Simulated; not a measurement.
Geometry optimisation: input, command and trajectory.

```yaml
crystal:
  lattice:
    - [1.8116656196, 1.0459656331, 7.0144950587]
    - [-1.8116656196, 1.0459656331, 7.0144950587]
    - [0.0, -2.0919312662, 7.0144950587]
  atoms:
    - { symbol: K, position: [0.7484, 0.7484, 0.7484] }
    - { symbol: K, position: [0.5849, 0.5849, 0.5849] }
    - { symbol: Li, position: [0.0, 0.0, 0.0] }
basis:
  ecutwfc: 420
kpoints:
  mp_grid: { grid: [6, 6, 6] }
hamiltonian:
  xc: pbe
scf:
  occupations: { method: gaussian, width: 0.1 }
  lower_state_search: "off"
output:
  forces: true
  stress: true
  eigenvalues: true
relax:
  adjacent_minimum: "off"
  f_tol: 0.04
  max_steps: 70
  cell: { stress_tol: 0.4 }
```

```bash
dft run input.yaml --threads 1 --pin off --max-ram 2560MiB --backend cpu --events-out ev --progress --plain --runs-dir out
```

These are results of DFT PBE, scalar-relativistic, plane waves, PAW, not measurements.

Of 12 frames 9 are shown, positions in Å and forces in eV/Å; the SCF threshold varies from step to step. Steps run on the plane waves of an earlier cell, with a Pulay correction in the pressure. The basis is chosen afresh for the last frame, the zero of the energies, and at times for earlier ones too; energy and pressure step there, also at an unchanged geometry. Here that happened at step 8 (-27 meV/atom, 0.8 GPa); the frames before carry an error of that size.

```xyz
3
Lattice="1.8117 1.0460 7.0145 -1.8117 1.0460 7.0145 0.0000 -2.0919 7.0145" Properties=species:S:1:pos:R:3:forces:R:3 pbc="T T T" step=1 free_energy_over_end_meV_per_atom=862.57 pressure_GPa=13.06
K     0.0000    0.0000   15.7489    0.0000    0.0000    1.6669
K     0.0000    0.0000   12.3083    0.0000    0.0000   -1.6774
Li    0.0000    0.0000    0.0000    0.0000    0.0000    0.0105
3
Lattice="1.8793 1.0850 7.3362 -1.8793 1.0850 7.3362 0.0000 -2.1700 7.3362" Properties=species:S:1:pos:R:3:forces:R:3 pbc="T T T" step=2 free_energy_over_end_meV_per_atom=483.09 pressure_GPa=8.55
K     0.0000    0.0000   16.6757    0.0000    0.0000    0.7084
K     0.0000    0.0000   12.6672    0.0000    0.0000   -0.7142
Li    0.0000    0.0000    0.0011    0.0000    0.0000    0.0058
3
Lattice="1.9360 1.1177 7.6779 -1.9360 1.1177 7.6779 0.0000 -2.2355 7.6779" Properties=species:S:1:pos:R:3:forces:R:3 pbc="T T T" step=3 free_energy_over_end_meV_per_atom=305.09 pressure_GPa=5.92
K     0.0000    0.0000   17.5160    0.0000    0.0000    0.4341
K     0.0000    0.0000   13.1930    0.0000    0.0000   -0.4339
Li    0.0000    0.0000    0.0019    0.0000    0.0000   -0.0002
3
Lattice="2.0428 1.1794 8.3627 -2.0428 1.1794 8.3627 0.0000 -2.3589 8.3627" Properties=species:S:1:pos:R:3:forces:R:3 pbc="T T T" step=5 free_energy_over_end_meV_per_atom=104.65 pressure_GPa=2.38
K     0.0000    0.0000   19.1836    0.0000    0.0000    0.0759
K     0.0000    0.0000   14.2654    0.0000    0.0000   -0.0750
Li    0.0000    0.0000    0.0010    0.0000    0.0000   -0.0008
3
Lattice="2.0969 1.2106 8.7049 -2.0969 1.2106 8.7049 0.0000 -2.4213 8.7049" Properties=species:S:1:pos:R:3:forces:R:3 pbc="T T T" step=6 free_energy_over_end_meV_per_atom=59.91 pressure_GPa=1.12
K     0.0000    0.0000   19.9844    0.0000    0.0000    0.0221
K     0.0000    0.0000   14.8341    0.0000    0.0000   -0.0219
Li    0.0000    0.0000    0.0003    0.0000    0.0000   -0.0002
3
Lattice="2.1516 1.2422 9.0462 -2.1516 1.2422 9.0462 0.0000 -2.4845 9.0462" Properties=species:S:1:pos:R:3:forces:R:3 pbc="T T T" step=7 free_energy_over_end_meV_per_atom=45.09 pressure_GPa=0.00
K     0.0000    0.0000   20.7700    0.0000    0.0000   -0.0002
K     0.0000    0.0000   15.4142    0.0000    0.0000    0.0000
Li    0.0000    0.0000   -0.0002    0.0000    0.0000    0.0002
3
Lattice="2.1516 1.2422 9.0462 -2.1516 1.2422 9.0462 0.0000 -2.4845 9.0462" Properties=species:S:1:pos:R:3:forces:R:3 pbc="T T T" step=8 free_energy_over_end_meV_per_atom=18.14 pressure_GPa=0.76
K     0.0000    0.0000   20.7700    0.0000    0.0000    0.0025
K     0.0000    0.0000   15.4142    0.0000    0.0000   -0.0022
Li    0.0000    0.0000   -0.0002    0.0000    0.0000   -0.0003
3
Lattice="2.2053 1.2732 9.6688 -2.2053 1.2732 9.6688 0.0000 -2.5465 9.6688" Properties=species:S:1:pos:R:3:forces:R:3 pbc="T T T" step=10 free_energy_over_end_meV_per_atom=0.61 pressure_GPa=0.07
K     0.0000    0.0000   22.1744    0.0000    0.0000    0.0063
K     0.0000    0.0000   16.5005    0.0000    0.0000   -0.0059
Li    0.0000    0.0000   -0.0006    0.0000    0.0000   -0.0004
3
Lattice="2.2078 1.2747 9.8102 -2.2078 1.2747 9.8102 0.0000 -2.5494 9.8102" Properties=species:S:1:pos:R:3:forces:R:3 pbc="T T T" step=12 free_energy_over_end_meV_per_atom=0.00 pressure_GPa=-0.02
K     0.0000    0.0000   22.5103    0.0000    0.0000   -0.0049
K     0.0000    0.0000   16.7310    0.0000    0.0000    0.0042
Li    0.0000    0.0000   -0.0015    0.0000    0.0000    0.0007
```

The start puts this composition into another compound's structure type, which needn't suit it. The cell swells from 26.6 to 55.2 Å³ an atom, so the end can be far from any stable crystal. At the end the space group is R3m (tolerance 0.05 Å).

The run took 30 s on 1 thread of Intel(R) Xeon(R) 6975P-C (Granite Rapids), with other jobs on the host, peak memory 0.42 GiB.

The k mesh is coarse.